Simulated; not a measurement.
Method: DFT PBE, scalar-relativistic, plane waves, PAW. Settings: cutoff 420 eV, Γ-centred meshes spaced at most about 0.3 Å⁻¹, and about 0.25 Å⁻¹ or finer for metals (2π included), Gaussian smearing. No spin polarisation in the final relaxations.

These are static total energies at zero pressure. All come from trial cells, and lower structures may exist.

Question: Which of these relaxed structures of In₂GeO₃ is the lowest in energy?
A. Space group P-3m1 (No. 164), trigonal, a = 3.484 Å, c = 8.287 Å. In has 6 O at 2.38–2.47 Å; Ge is surrounded by 6 O at 2.48 Å; O on a site of symmetry 3m has 3 In at 2.38 Å and 3 Ge at 2.48 Å; around O on a site of symmetry -3m lie 6 In at 2.47 Å.
B. Space group P-4m2 (No. 115), tetragonal, a = 3.215 Å, c = 8.041 Å. In has 5 O at 2.28–2.33 Å; Ge has 4 O at 2.27 Å; O on a site of symmetry 2mm has 5 In at 2.28–2.33 Å; O on a site of symmetry -4m2 has 4 Ge at 2.27 Å.
C. Space group P-3m1 (No. 164), trigonal, a = 3.305 Å, c = 10.491 Å. In has 3 O at 2.11 Å and 3 O at 2.43 Å; around Ge lie 6 Ge at 3.31 Å and 6 O at 3.43 Å; around O on a site of symmetry 3m lie 3 In at 2.11 Å, 3 O at 3.06 Å, 6 O at 3.31 Å and 3 Ge at 3.43 Å; O on a site of symmetry -3m is surrounded by 6 In at 2.43 Å.
D. Space group P6/mmm (No. 191), hexagonal, a = 5.951 Å, c = 2.935 Å. In is surrounded by 6 O at 2.26 Å; Ge is surrounded by 2 Ge at 2.93 Å and 12 O at 3.32 Å; around O lie 4 In at 2.26 Å, 6 O at 2.93–2.98 Å and 4 Ge at 3.32 Å.

Answer: C. It has space group P-3m1 (No. 164); the next, B, with space group P-4m2 (No. 115), lies 132 meV/atom higher. Counting O atoms around Ge and In (those within 1.25 times the shortest such distance or 1.15 times the sum of covalent radii; a plus sign parts nearer from farther groups; the shortest distance is added where it is long for a bond), the lowest has In 3+3, Ge 6 from 3.4 Å and the next has In 5, Ge 4 from 2.3 Å.

No dispersion correction is applied, so the spacing and binding between layers, chains or molecules are poorly described (P-3m1 at 16.5 Å³/atom), and this can change margins and order among such cells. Cells relaxed within their symmetry can be saddle points. Some types were kept out of the candidates beforehand, so the set may lack a known form.

Timing: 4 of the runs behind this (PBE cell relaxation; inputs of 6 atoms) needed 1.7 to 4.5 min of wall time each, on one thread of Arm Neoverse V2. Launch command: `dft run input.yaml --threads 1 --pin off --max-ram 2560MiB --backend cpu --events-out ev --progress --plain --runs-dir out`. The hosts were shared, so the times are rough. The program was a development build.
